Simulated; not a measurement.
An input:

```yaml
crystal:
  lattice:
    - [-4.5037984711, 4.8656049329, 1.2888118317]
    - [4.8656049329, -4.5037984711, 1.2888118317]
    - [2.2421420042, 2.2421420042, -0.6261626343]
  atoms:
    - { symbol: P, position: [0.931484602, 0.068515398, 0.0] }
    - { symbol: P, position: [0.818515398, 0.181484602, 0.5] }
hamiltonian:
  xc: rpbe
  pseudopotentials:
    kind: paw
    paw:
      P: "pseudopotentials/P.paw"
basis:
  ecutwfc: 420
  fft_grid_basis: typed
kpoints:
  mp_grid: { grid: [14, 14, 11], shift: [0, 0, 0] }
magnetization:
  spin_polarized: false
scf:
  occupations: { method: fermi_dirac, width: 0.1 }
  lower_state_search: "off"
output:
  stress: true
  write_density: true
  write_potential: true
  elf: true
  volumetric_format: npy
```

and its output:

```
Engine: dft, aarch64-unknown-linux-gnu
Pseudopotentials: kind: paw
Pseudopotential: P, paw, valence charge 5, recommended cutoff 420 eV (normal) 
Functional definition: RPBE
  parameter kappa = 0.804
  parameter beta = 0.06672455060314922
  exchange = rpbe_x(kappa = kappa, mu = beta*pi^2/3)
  correlation = pbe_c(beta = beta)
Crystal: 2 atoms, lattice volume = 56.272 Å³
Basis set: ecut = 420 eV, 1105 PW (Γ)
Bands: 9, of which v1, the nominal top of the filled ones, is band 5 counted from 1 (4 counted from 0)
Symmetry: 4 space group operations
Space group: C2/c (ITA 15), of the structure as read, at distance tolerance 3.8e-5 Å
k-points: 582 of 2156
Non-local potential: P, projectors of the file, l = 0: 2, l = 1: 2, l = 2: 2
PAW form: soft (Blöchl's): semilocal exchange-correlation on the pseudo side does not see the compensation charge
PAW frozen core: P, regenerated for the run's functional, and the local potential with it (the file was generated under x = pbe(κ = 0.804, μ = 0.2195149727645171), c = pbe(β = 0.06672455060314922))
PAW one-centre angular grid: P, 110 points (default); XC on 64 Gauss nodes
Initial density: superposition of atomic densities (neutral atoms: chi_scale 0, normalization atom), corrected by the library's trained network
Initial wavefunctions: pseudopotential atomic-orbital guess
Functional: x = rpbe, c = pbe(β = 0.06672455060314922)
SCF iter   1: F=—  HF=-1517.558090 eV  |F-HF|=—  |Δ(HF+E_count)|=         —  Δρ=2.96e-3  dr2=7.75e-3  ethr=1.77e-3  ⟨swp⟩=6.8  Hψ=48401  notcnv=0
SCF iter   2: F=—  HF=-1517.555800 eV  |F-HF|=—  |Δ(HF+E_count)|=   2.29e-3  Δρ=1.73e-3  dr2=3.46e-3  ethr=7.75e-5  ⟨swp⟩=2.6  Hψ=14954  notcnv=0
SCF iter   3: F=—  HF=-1517.554852 eV  |F-HF|=—  |Δ(HF+E_count)|=   9.48e-4  Δρ=3.61e-4  dr2=2.80e-4  ethr=3.46e-5  ⟨swp⟩=2.0  Hψ=7585  notcnv=0
SCF iter   4: F=—  HF=-1517.554794 eV  |F-HF|=—  |Δ(HF+E_count)|=   5.77e-5  Δρ=5.78e-5  dr2=1.33e-6  ethr=2.80e-6  ⟨swp⟩=2.3  Hψ=7679  notcnv=0
SCF iter   5: F=—  HF=-1517.554795 eV  |F-HF|=—  |Δ(HF+E_count)|=   6.97e-7  Δρ=1.18e-5  dr2=4.34e-8  ethr=1.33e-8  ⟨swp⟩=2.4  Hψ=8645  notcnv=0
SCF iter   6: F=-1517.554795 eV  HF=-1517.554795 eV  |F-HF|=2.14e-9  |Δ(HF+E_count)|=   1.30e-7  Δρ=1.38e-6  dr2=8.71e-10  ethr=4.34e-10  ⟨swp⟩=10.7  Hψ=48470  notcnv=0
SCF 1 converged in 6 iterations: F = -1517.554795 eV  dr2 = 8.71e-10
  Residual-converged pass: ⟨swp⟩=1.1  Hψ=7611  notcnv=0  max |occ|·‖R‖ = 7.1e-9 eV (tolerance 1.0e-8 eV)  dr2=8.71e-10  dr2_onsite=2.21e-12  max |Δocc| = 4.4e-12
SCF converged after 6 iterations
Free energy (F): -1517.554795 eV
Harris-Foulkes:  -1517.554795 eV  (|F-HF|=2.14e-9)
Internal energy: -1517.541254 eV  (E = F + TS)
E sigma→0 (E₀):  -1517.548025 eV
Entropy (-TS):   -0.013541 eV (-6.770 meV/atom)
Fermi energy:    3.385446 eV
--- Per-component energies (eV) ---
  E_band       = -27.378726
  E_kinetic    = 139.110430
  E_local      = -392.866586  (includes V_loc(G=0)·N_el)
  E_nonlocal   = 66.628229
  E_hartree    = 147.113628
  E_xc         = -122.279146
  E_vxc        = -120.226611  (∫ρ·V_xc dr)
  E_paw        = -1144.833732  (= ΣΔE_a)
  E_vpaw       = -14.251203  (= ΣTr[D̂ρ^β])
  E_aug_tail   = 0.000007  (compensation charges beyond the density's cutoff)
  E_ewald      = -210.352984
  E_core_change = -0.061100  (= ΣΔE_core)
  E_smearing   = -0.013541  (= −TS)
  E_closure    = 0.000000  (closes the sum)
  Σ components = -1517.554795   (vs F -1517.554795, Δ=0.00e0)
--- Stress (GPa, compression-positive) ---
        2.758349       0.221983      -0.300443
        0.221983       2.758349      -0.300443
       -0.300443      -0.300443       1.003633
  P = ⅓ Tr σ = 2.1734 GPa (21.734 kbar)
--- Band table (eV; the first three rows and the last of 582) ---
  k-point 0: bands = ["-11.8002", "-5.4764", "0.1331", "0.3683", "4.1091", "6.6690", "6.9852", "8.3988", "9.6738"]
  k-point 1: bands = ["-11.6941", "-5.4745", "-0.6454", "0.3961", "5.1056", "6.2568", "6.7545", "8.9117", "9.7006"]
  k-point 2: bands = ["-11.3768", "-5.5695", "-1.8628", "0.4255", "5.1436", "6.9264", "7.0082", "9.6323", "9.6887"]
  k-point 581: bands = ["-9.2184", "-8.1615", "-1.8835", "-1.0756", "5.1816", "6.0434", "8.6438", "9.3694", "9.6328"]
```

Launched by

```sh
dft run input.yaml --threads 2 --pin off --max-ram 5120MiB --backend cpu --events-out ev --progress --plain --runs-dir out
```

On 2 threads of Arm Neoverse V2 (shared host) this took about 12 s of wall time and 23 s of CPU time.
